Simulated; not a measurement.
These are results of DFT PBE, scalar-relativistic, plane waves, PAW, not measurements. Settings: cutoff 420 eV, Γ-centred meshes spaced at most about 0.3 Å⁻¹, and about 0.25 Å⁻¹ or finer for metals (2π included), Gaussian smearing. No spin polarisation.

Each guess is relaxed in cell and atoms at zero pressure, on a coarse mesh first where it starts far from rest and then on a converged one. The steps can't lower the symmetry of the start, but it can rise. Energies are static (0 K, no zero-point motion).

Two unrelaxed guesses for Cd3InO:

A.

Space group Pm-3m (No. 221). a = 4.719 Å, b = 4.719 Å, c = 4.719 Å, α = 90.00°, β = 90.00°, γ = 90.00°
```csv
atom,site,symmetry,x,y,z
Cd,3d,4/mm.m,0.5000,0.0000,0.0000
In,1b,m-3m,0.5000,0.5000,0.5000
O,1a,m-3m,0.0000,0.0000,0.0000
```

B.

Space group P4mm (No. 99). a = 3.929 Å, b = 3.929 Å, c = 6.685 Å, α = 90.00°, β = 90.00°, γ = 90.00°
```tsv
atom	site	symmetry	x	y	z
Cd	1a	4mm	0.0000	0.0000	0.7124
Cd	2c	2mm.	0.5000	0.0000	0.4414
In	1a	4mm	0.0000	0.0000	0.0194
O	1a	4mm	0.0000	0.0000	0.4645
```

Task: Which guess leads to the lower structure, and by how much?

Result: A ends lower, by 43 meV/atom. A: Pm-3m at 21.0 Å³/atom → Pm-3m (antiperovskite type) at 21.1 Å³/atom; B: P4mm at 20.6 Å³/atom → P4mm at 29.4 Å³/atom. Counting Cd or In atoms around O (for each partner element, those within 1.25 times its shortest distance or 1.15 times the sum of covalent radii, where it is the nearest in units of that sum or under 1.3; a plus sign parts groups by distance over the sum of covalent radii), the end of A has O 6 and the end of B has O 1+4. End of A. Conventional cell: a = 4.724 Å. Cd is surrounded by 2 O at 2.36 Å, 4 In at 3.34 Å and 8 Cd at 3.34 Å; around In lie 12 Cd at 3.34 Å; O has 6 Cd at 2.36 Å. End of B. Conventional cell: a = 4.143 Å, c = 8.569 Å. Cd on a site of symmetry 4mm is surrounded by 1 O at 2.14 Å and 1 In at 2.86 Å; around In lie 1 Cd at 2.86 Å, 4 Cd at 3.10 Å and 1 O at 3.56 Å; O has 1 Cd at 2.14 Å, 4 Cd at 2.42 Å and 1 In at 3.56 Å; 1 more site not described.

Ends held by symmetry can be saddle points. Neither end is the lowest form computed: that has space group Pmmm (No. 47) and lies 110 meV/atom below the better end. Some candidate types were left out of the draw beforehand, so a known form may be missing.
